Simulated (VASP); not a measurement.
# MoSe2 (R3m) in VASP: notebook

One crystal, MoSe2, is run at these levels: PBEsol; tasks: single point.

Everything below comes from runs of VASP 6.6.1. Logs are shortened: lines on timing, memory, paths and dates and some standing lists are left out, and cuts for length are marked.

### 1 The structure

The structure is trigonal, space group R3m (No. 160). Conventional cell: a = 3.308 Å, b = 3.308 Å, c = 19.599 Å, α = 90.00°, β = 90.00°, γ = 120.00°. Mo (site symmetry 3m) is surrounded by 6 Se at 2.53 Å. Se (site symmetry 3m) has 3 Mo at 2.53 Å as nearest neighbours. Se (site symmetry 3m) has 3 Mo at 2.53 Å as nearest neighbours.

The cell was built by a generator and needn't be a form met in nature.

### 2 Single point, PBEsol

File INCAR:

```
SYSTEM = MoSe2
ALGO = Normal
EDIFF = 1E-7
ENCUT = 520
GGA = PS
ISIF = 2
ISMEAR = 0
LASPH = .TRUE.
LCHARG = .FALSE.
LREAL = .FALSE.
LWAVE = .FALSE.
NBANDS = 20
NELM = 100
PREC = Accurate
SIGMA = 0.01
```

File KPOINTS:

```
k-points
0
G
  6 6 6
  0 0 0
```

File POSCAR:

```
MoSe2
1.0
    1.6541560074      0.9550274162      6.5331238328
   -1.6541560074      0.9550274162      6.5331238328
    0.0000000000     -1.9100548323      6.5331238328
Mo Se
1 2
Direct
   -0.0000218109     -0.0000218109     -0.0000218109
    0.4178292499      0.4178292499      0.4178292499
    0.2488592276      0.2488592276      0.2488592276
```

Potentials or basis: VASP PAW PBE potentials, release 64 (Mo_sv, Se).

Started as:

```sh
$ cat potpaw_PBE.64/Mo_sv/POTCAR potpaw_PBE.64/Se/POTCAR > POTCAR
$ mpirun -np 1 vasp_std > vasp.out
```

OUTCAR:

```text
SYSTEM = MoSe2
   EDIFF = 1E-7
   ENCUT = 520
   GGA = PS
   ISIF = 2
   ISMEAR = 0
   LASPH = .TRUE.
   LREAL = .FALSE.
   NELM = 100
   PREC = Accurate

 ion  position               nearest neighbor table
   1  1.000  1.000  1.000-   3 2.53   3 2.53   3 2.53   2 2.53   2 2.53   2 2.53
   2  0.418  0.418  0.418-   1 2.53   1 2.53   1 2.53
   3  0.249  0.249  0.249-   1 2.53   1 2.53   1 2.53

  LATTYP: Found a trigonal (rhomboedric) cell.
 ALAT       =     6.8066156405
 COS(alpha) =     0.8818808062

  Lattice vectors:

 A1 = (   1.6541560074,   0.9550274162,   6.5331238328)
 A2 = (  -1.6541560074,   0.9550274162,   6.5331238328)
 A3 = (   0.0000000000,  -1.9100548323,   6.5331238328)

Analysis of symmetry for initial positions (statically):
=====================================================================
 Subroutine PRICEL returns:
 Original cell was already a primitive cell.

 Routine SETGRP: Setting up the symmetry group for a
 trigonal (rhombohedral) supercell.

 Subroutine GETGRP returns: Found  6 space group operations
 (whereof  6 operations were pure point group operations)
 out of a pool of 12 trial point group operations.

The static configuration has the point symmetry C_3v.

Analysis of symmetry for dynamics (positions and initial velocities):
=====================================================================
 Subroutine PRICEL returns:
 Original cell was already a primitive cell.

 Routine SETGRP: Setting up the symmetry group for a
 trigonal (rhombohedral) supercell.

 Subroutine GETGRP returns: Found  6 space group operations
 (whereof  6 operations were pure point group operations)
 out of a pool of 12 trial point group operations.

The dynamic configuration has the point symmetry C_3v.

 Subroutine INISYM returns: Found  6 space group operations
 (whereof  6 operations are pure point group operations),
 and found     1 'primitive' translations

----------------------------------------------------------------------------------------

                                     Primitive cell

  volume of cell :      61.9248

  direct lattice vectors                    reciprocal lattice vectors
     1.654156007  0.955027416  6.533123833     0.302268950  0.174515060  0.051022044
    -1.654156007  0.955027416  6.533123833    -0.302268950  0.174515060  0.051022044
     0.000000000 -1.910054832  6.533123833     0.000000000 -0.349030120  0.051022044

  length of vectors
     6.806615640  6.806615640  6.806615640     0.352739668  0.352739668  0.352739668

  position of ions in fractional coordinates (direct lattice)
     0.999978189  0.999978189  0.999978189
     0.417829250  0.417829250  0.417829250
     0.248859228  0.248859228  0.248859228

  ion indices of the primitive-cell ions
   primitive index   ion index
                 1           1
                 2           2
                 3           3

----------------------------------------------------------------------------------------

 KPOINTS: k-points

Automatic generation of k-mesh.
 Grid dimensions read from file:
 generate k-points for:    6    6    6

 Generating k-lattice:

  Cartesian coordinates                     Fractional coordinates (reciprocal lattice)
     0.050378158  0.029085843  0.008503674     0.166666667  0.000000000 -0.000000000
    -0.050378158  0.029085843  0.008503674     0.000000000  0.166666667 -0.000000000
     0.000000000 -0.058171687  0.008503674    -0.000000000 -0.000000000  0.166666667

  Length of vectors
     0.058789945  0.058789945  0.058789945

  Shift w.r.t. Gamma in fractional coordinates (k-lattice)
     0.000000000  0.000000000  0.000000000

 Subroutine IBZKPT returns following result:
 ===========================================

 Found     32 irreducible k-points:

 Following reciprocal coordinates:
            Coordinates               Weight
  0.000000  0.000000  0.000000      1.000000
  0.166667  0.000000  0.000000      6.000000
  0.333333 -0.000000  0.000000      6.000000
  0.500000  0.000000  0.000000      3.000000
  0.166667  0.166667  0.000000      6.000000
  0.333333  0.166667  0.000000     12.000000
[... 16 lines left out ...]
  0.500000  0.500000  0.166667      6.000000
 -0.333333  0.500000  0.166667     12.000000
 [... further k-points ...]
   k-points           NKPTS =     32   k-points in BZ     NKDIM =     32   number of bands    NBANDS=     20
   number of dos      NEDOS =    301   number of ions     NIONS =      3
   total plane-waves  NPLWV = 157464
   dimension x,y,z NGX =    54 NGY =   54 NGZ =   54
   dimension x,y,z NGXF=   108 NGYF=  108 NGZF=  108
   ions per type =               1   2
   NGX,Y,Z   is equivalent  to a cutoff of  13.19, 13.19, 13.19 a.u.
   NGXF,Y,Z  is equivalent  to a cutoff of  26.38, 26.38, 26.38 a.u.
 SYSTEM =  MoSe2
   PREC   = accura    normal or accurate (medium, high low for compatibility)
   ISTART =      0    job   : 0-new  1-cont  2-samecut
   ICHARG =      2    charge: 1-file 2-atom 10-const
   ISPIN  =      1    spin polarized calculation?
   LNONCOLLINEAR =      F non collinear calculations
   LSORBIT =      F    spin-orbit coupling
   LASPH  =      T    aspherical Exc in radial PAW
   ENCUT  =  520.0 eV  38.22 Ry    6.18 a.u.  12.66 12.66 12.66*2*pi/ulx,y,z
   NELM   =    100;   NELMIN=  2; NELMDL= -5     # of ELM steps
   EDIFF  = 0.1E-06   stopping-criterion for ELM
   LREAL  =      F    real-space projection
   EDIFFG = 0.1E-05   stopping-criterion for IOM
   NSW    =      0    number of steps for IOM
   IBRION =     -1    ionic relax: 0-MD 1-quasi-New 2-CG
   NFREE  =      0    steps in history (QN), initial steepest desc. (CG)
   ISIF   =      2    stress and relaxation
   ISYM   =      2    0-nonsym 1-usesym 2-fastsym
   POTIM  = 0.5000    time-step for ionic-motion
   TEBEG  =    0.0;   TEEND  =   0.0 temperature during run
   PSTRESS=    0.0 pullay stress
   NELECT =      26.0000    total number of electrons
   NUPDOWN=      -1.0000    fix difference up-down
   EMIN   =  10.00;   EMAX   =-10.00  energy-range for DOS
   EFERMI =   0.00;   METHOD = LEGACY
   ISMEAR =     0;   SIGMA  =   0.01  broadening in eV -4-tet -1-fermi 0-gaus
   EFERMI_NEDOS =   21; number of points for ismear=-14 and -15
   IALGO  =     38    algorithm
   IMIX   =      4    mixing-type and parameters
     AMIX     =   0.40;   BMIX     =  1.00
     AMIX_MAG =   1.60;   BMIX_MAG =  1.00
  volume/ion in A,a.u.               =      20.64       139.30
  Fermi-wavevector in a.u.,A,eV,Ry     =   1.225870  2.316559 20.446258  1.502758
  Thomas-Fermi vector in A             =   2.360892
   LORBIT       =      0    0 simple, 1 ext, 2 COOP (PROOUT), +10 PAW based schemes
   GGA     = PS    functional components
   LHFCALC =     F    Hartree Fock is set to
   AEXX    =    0.0000 exact exchange contribution
   IVDW    =     0    specifies the selected vdW correction
   LEPSILON=     F    determine dielectric tensor
   LRPA    =     F    only Hartree local field effects (RPA)
 non-spin polarized calculation
 Gauss-broadening in eV      SIGMA  =   0.01
  energy-cutoff  :      520.00
  volume of cell :       61.92
 maximum number of plane-waves:      1684
 NGX is ok and might be reduce to    54
   NGX = 25   NGY = 25   NGZ = 25

 number of electron      25.9999999 magnetization

 Free energy of the ion-electron system (eV)
  ---------------------------------------------------
  ext. energy  EPLUGINS =         0.00000000
  ---------------------------------------------------
  free energy    TOTEN  =       -21.61824277 eV

  energy without entropy =      -21.61824277  energy(sigma->0) =      -21.61824277

 E-fermi :   6.1530     XC(G=0): -10.7034

 val. band max:        6.0786341638   @ k =   0.5000   0.5000   0.5000
 cond. band min:       6.9858108379   @ k =  -0.1667   0.1667   0.0000
 fundamental gap:      0.9071766741
 Fermi energy:         6.1530469214

 k-point     1 :       0.0000    0.0000    0.0000
  band No.  band energies     occupation
      1     -55.0450      2.00000
      2     -29.2361      2.00000
      3     -29.0555      2.00000
      4     -29.0555      2.00000
      5      -8.7148      2.00000
      6      -7.3589      2.00000
[... 12 lines left out ...]
     19      13.8424      0.00000
     20      14.1730      0.00000

 k-point     2 :       0.1667    0.0000    0.0000
  band No.  band energies     occupation
      1     -55.0392      2.00000
      2     -29.2226      2.00000
      3     -29.1200      2.00000
      4     -29.0702      2.00000
      5      -8.3398      2.00000
      6      -7.1897      2.00000
[... 12 lines left out ...]
     19      14.5717      0.00000
     20      14.9440      0.00000

 k-point     3 :       0.3333   -0.0000    0.0000
  band No.  band energies     occupation
      1     -55.0278      2.00000
      2     -29.2469      2.00000
      3     -29.1955      2.00000
      4     -29.0997      2.00000
      5      -7.4421      2.00000
      6      -6.7958      2.00000
[... 12 lines left out ...]
     19      12.9693      0.00000
     20      13.5298      0.00000

 k-point     4 :       0.5000    0.0000    0.0000
  band No.  band energies     occupation
      1     -55.0221      2.00000
      2     -29.3093      2.00000
      3     -29.1819      2.00000
      4     -29.1143      2.00000
      5      -6.8613      2.00000
      6      -6.5668      2.00000
[... 429 lines left out ...]
 k-point    23 :       0.5000    0.5000    0.1667
  band No.  band energies     occupation
      1     -55.0278      2.00000
      2     -29.2469      2.00000
      3     -29.1955      2.00000
      4     -29.0997      2.00000
      5      -7.2967      2.00000
      6      -6.9740      2.00000
[... 12 lines left out ...]
     19      13.4614      0.00000
     20      14.2034      0.00000

 k-point    24 :      -0.3333    0.5000    0.1667
  band No.  band energies     occupation
      1     -55.0221      2.00000
      2     -29.2776      2.00000
      3     -29.1819      2.00000
      4     -29.1469      2.00000
      5      -6.7846      2.00000
      6      -6.6758      2.00000
[... 12 lines left out ...]
     19      13.7500      0.00000
     20      14.4244      0.00000

 [... further k-points ...]

------------------------ aborting loop because EDIFF is reached ----------------------------------------

  FORCE on cell =-STRESS in cart. coord.  units (eV):
  Direction    XX          YY          ZZ          XY          YZ          ZX
  --------------------------------------------------------------------------------------
  -------------------------------------------------------------------------------------
  Total       -0.9054785     -0.9054785     -0.1951201      0.0000000     -0.0000000      0.0000000
  in kB      -23.4274097    -23.4274097     -5.0483356      0.0000000     -0.0000000      0.0000000
  external PRESSURE =     -17.3010517 kB  Pullay stress =       0.0000000 kB

 VOLUME and BASIS-vectors are now :
 -----------------------------------------------------------------------------
  energy-cutoff  :      520.00
  volume of cell :       61.92
      direct lattice vectors                 reciprocal lattice vectors
     1.654156007  0.955027416  6.533123833     0.302268950  0.174515060  0.051022044
    -1.654156007  0.955027416  6.533123833    -0.302268950  0.174515060  0.051022044
     0.000000000 -1.910054832  6.533123833     0.000000000 -0.349030120  0.051022044

 POSITION                                       TOTAL-FORCE (eV/Angst)
 -----------------------------------------------------------------------------------
      0.00000      0.00000     19.59894         0.000000      0.000000      0.001991
      0.00000      0.00000      8.18919         0.000000     -0.000000     -0.048311
      0.00000      0.00000      4.87748         0.000000      0.000000      0.046319
 -----------------------------------------------------------------------------------
    total drift:                                0.000000      0.000000     -0.000193

  FREE ENERGIE OF THE ION-ELECTRON SYSTEM (eV)
  ---------------------------------------------------
  free  energy   TOTEN  =       -21.6182427722 eV

  energy  without entropy=      -21.6182427722  energy(sigma->0) =      -21.61824277
```

Run time: 2 min. Hardware: 1 thread of Intel Xeon Platinum 8488C (Sapphire Rapids), shared host; peak memory 0.36 GiB.

What came out:

```yaml
Free_energy: -21.6182 eV
Pressure: -1.7 GPa
Largest_force: 0.048 eV/Å
Band_gap_on_the_k_mesh: 0.91 eV, indirect (least direct gap 1.46 eV)
```

Forces on the atoms (eV/Å):
```
Mo   0.000  0.000  0.002
Se   0.000  0.000 -0.048
Se   0.000  0.000  0.046
```

Levels at points of the mesh, in eV from the valence-band top:
```tsv
k point	band 10	band 11	band 12	band 13	band 14	band 15	band 16	band 17
(0.00, 0.00, 0.00)	-1.61	-1.61	-1.06	-0.85	2.40	2.40	2.80	2.80
(0.50, 0.00, 0.00)	-3.26	-2.02	-1.22	-1.00	1.51	1.81	3.39	3.45
(0.50, 0.50, 0.00)	-3.18	-2.58	-1.21	-1.05	1.47	1.95	2.88	3.89
(0.50, 0.50, 0.50)	-2.61	-1.59	-1.59	0.00	2.51	2.51	2.66	2.66
```

Caveat: the PAW data sets were made with another functional, which shifts forces and pressure a little. A k mesh can miss the band edges.

### 3 Single point, PBEsol

File INCAR:

```
SYSTEM = MoSe2
PREC = Accurate ; ENCUT = 520
EDIFF = 1E-6 ; ISMEAR = 0
SIGMA = 0.01 ; LREAL = .False.
LASPH = .True. ; NELM = 100
ALGO = Normal ; ISIF = 2
LWAVE = .False. ; LCHARG = .False.
GGA = PS ; NBANDS = 20
```

File KPOINTS:

```
Automatic mesh
0
Gamma
  6 6 6
  0 0 0
```

POSCAR is that of step 2.

Potentials or basis: VASP PAW PBE potentials, release 64 (Mo_sv, Se).

Started as:

```sh
$ cat potpaw_PBE.64/Mo_sv/POTCAR potpaw_PBE.64/Se/POTCAR > POTCAR
$ mpirun -np 1 vasp_std > vasp.out
```

It took 1.8 min on 1 thread of Intel Xeon Platinum 8488C (Sapphire Rapids), shared host; peak memory 0.38 GiB.

Results (log left out):

```
Free energy            : -21.6182 eV
Pressure               : -1.7 GPa
Largest force          : 0.048 eV/Å
Band gap on the k mesh : 0.91 eV, indirect (least direct gap 1.46 eV)
```

Forces on the atoms (eV/Å):
```
Mo   0.000  0.000  0.002
Se   0.000  0.000 -0.048
Se   0.000  0.000  0.046
```

Stress tensor (GPa, compression positive):
```
-2.34  0.00  0.00
 0.00 -2.34  0.00
 0.00  0.00 -0.51
```

Levels at points of the mesh, in eV from the valence-band top:
```
           k point  band 11  band 12  band 13  band 14  band 15  band 16
(0.00, 0.00, 0.00)    -1.61    -1.06    -0.85     2.40     2.40     2.80
(0.50, 0.00, 0.00)    -2.02    -1.22    -1.00     1.51     1.81     3.39
(0.50, 0.50, 0.00)    -2.58    -1.21    -1.05     1.47     1.95     2.88
(0.50, 0.50, 0.50)    -1.59    -1.59     0.00     2.51     2.51     2.66
```

Caveat: the PAW data sets were made with another functional, which shifts forces and pressure a little.
